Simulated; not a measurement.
**ThS (rocksalt structure)**

Level of theory: DFT, PBE, scalar-relativistic, no spin polarisation; plane waves to 420 eV with PAW datasets, Γ-centred 10×10×10 mesh, 0.05 eV Gaussian smearing; PAW files: the program's generated set soft_2.

```
Th S
1.0
     0.00000    2.85737    2.85737
     2.85737    0.00000    2.85737
     2.85737    2.85737    0.00000
Th S
1 1
Direct
  0.50000 0.50000 0.50000
  0.00000 0.00000 0.00000
```

The start was a prototype's sites filled with these elements; the Crystallography Open Database holds the compound in this structure.

The cell is relaxed to zero pressure at this level.

The cell has space group Fm-3m (read at 0.01 Å). In it the stress is 0.01, 0.01, 0.01, 0.00, 0.00, 0.00 GPa and the largest force component 0.000 eV/Å. Each change below starts from this cell, without further relaxation. Stress is in GPa, positive in compression, in the order xx, yy, zz, yz, xz, xy; energies are counted from the cell above and are free energies with the smearing's entropy, which match forces and stress in a metal.

**Question.** One atom was moved along a Cartesian axis, and these forces appeared. Which atom, and about how far?
```tsv
atom	Fx (eV/Å)	Fy	Fz
Th1	0.000	0.000	-0.996
S2	0.000	0.000	0.996
```

**Answer.** Atom 1 (Th) is moved by 0.12 Å along z; the energy changes by 58.9 meV per cell. Moving the other atom the opposite way is the same thing.

**Question.** What happens when atom 2 (S) is moved by 0.05 Å along z?

**Answer.** The energy changes by 10.1 meV per cell, and the force on it along the shift is -0.404 eV/Å (−F/u = 8.08 eV/Å²). Stress: 0.02, 0.02, 0.34, 0.00, 0.00, 0.00.
```tsv
atom	Fx (eV/Å)	Fy	Fz
Th1	0.000	0.000	0.404
S2	0.000	0.000	-0.404
```
In a harmonic crystal the energy would rise by −½F·u = ½ × 8.08 × 0.05² eV = 10.1 meV, which matches.

**Question.** A single strain component, atoms carried along, gave the stress 0.24, 0.24, 3.34, 0.00, 0.00, 0.00. Which component, and about how large?

**Answer.** An engineering strain of -1 % in zz; the energy changes by 4.8 meV per cell.

**Question.** A single strain component, atoms carried along, gave the stress 3.34, 0.24, 0.24, 0.00, 0.00, 0.00. Which component, and about how large?

**Answer.** An engineering strain of -1 % in xx; the energy changes by 4.8 meV per cell.

**Question.** All atoms and the cell are disturbed at random:
```xyz
2
Lattice="-0.0262 2.8274 2.8502 2.8161 -0.0023 2.8262 2.8544 2.8419 -0.0406" Properties=species:S:1:pos:R:3 pbc="T T T"
Th    2.8971    2.8170    2.7886
S    -0.0749    0.0165    0.0293
```
Give the energy change, the stress and the forces.

**Answer.** 117.9 meV per cell; stress 4.21, 2.79, 0.79, -0.09, 0.32, 0.27 GPa.
```tsv
atom	Fx (eV/Å)	Fy	Fz
Th1	-1.302	0.273	0.474
S2	1.302	-0.273	-0.474
```

**Question.** All atoms and the cell are disturbed at random:
```
CELL_PARAMETERS angstrom
-0.03326 2.85784 2.85499
2.78553 -0.00344 2.82517
2.80576 2.84824 -0.02366
ATOMIC_POSITIONS crystal
Th 0.51339 0.50054 0.47279
S 0.98661 0.99946 0.02721
```
Give the energy change, the stress and the forces.

**Answer.** 174.6 meV per cell; stress 8.72, 1.80, 2.12, 0.25, 0.54, -0.65 GPa.
| atom | Fx (eV/Å) | Fy | Fz |
| --- | --- | --- | --- |
| Th1 | 1.487 | 0.615 | -0.661 |
| S2 | -1.487 | -0.615 | 0.661 |

Spin–orbit coupling, which matters for such heavy elements, is left out.

The rocksalt cell resists both relative displacement of its sublattices and axial compression. Compression along a cube axis raises the stress mainly along that axis, 3.34 GPa against 0.24 GPa transversely. This is the expected anisotropy when the nearest Th–S contacts lie along the cube axes: axial strain shortens them directly, while transverse coupling is weak. Ionic attraction, short-range repulsion and Th 6d–S 3p covalency probably all contribute, with the electrons left over after sulfide formation occupying a largely Th 6d conduction band.

The restoring force grows slightly faster than linearly between the two sublattice shifts. Inversion symmetry removes the cubic energy term, so this hardening is quartic, consistent with steep repulsion at the shortened contact. The compressive stress along the shift, which would favour expansion in that direction, comes from a different term, the third-order coupling of strain to the square of the displacement. The positive curvature supports local stability against this zone-centre optical displacement, but does not establish dynamical stability at other wavevectors.

Timing: 7 timed runs behind this (PBE single point; inputs of 2 atoms) took 3.2 to 22 s of wall time each (median 5.1 s), on 2 threads (processor not recorded). The program was a development build.
